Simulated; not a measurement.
The computed numbers are results of PBE, scalar-relativistic (no spin polarisation) in a plane-wave PAW code at 600 eV, 4×4×6 k-mesh, Gaussian smearing of 0.05 eV. The datasets are the program's generated set soft_2.

A compound XCl3 has these computed properties.

- Space group: P6_3/m (No. 176)
- Conventional cell: a = 7.766 Å, b = 7.766 Å, c = 4.569 Å, α = 90.00°, β = 90.00°, γ = 120.00°
- Volume: 29.82 Å³/atom
- Band gap: 5.08 eV
- Smallest direct gap: 5.13 eV
- Bader charges: X 2.21; Cl -0.74 e
- f electrons (orthogonalised atomic orbitals): X 0.52
- Formation energy from the elements (0 K, uncorrected): -2.54 eV/atom
- Bulk modulus (Birch–Murnaghan): 27 GPa
- Shear modulus (Hill): 14.3 GPa
- Young's modulus: 37 GPa
- Poisson's ratio: 0.28
- Elastically stable: yes

Sites: X on 2c, Cl on 6h.

**Question.** Which element is X?
A. Ac
B. Pa
C. Ra
D. Fr

**Answer.** A. X is Ac, so the compound is AcCl3.

The compound is reported in the structure type of the start.

Kohn–Sham gaps of semilocal functionals lie under measured ones, often by a third or more. No spin–orbit coupling, a notable omission for heavy elements.

Wall time of the runs with 8 atoms in the input, where recorded: PBE fixed-volume relaxation (7 runs), 32 to 43 s each; PBE single point, 75 s; PBE elastic-constant run, 6.9 min. They ran on 4 threads of Arm Neoverse V1. This isn't a like-for-like benchmark. The hosts were shared, so the times are rough. The program was a development build.
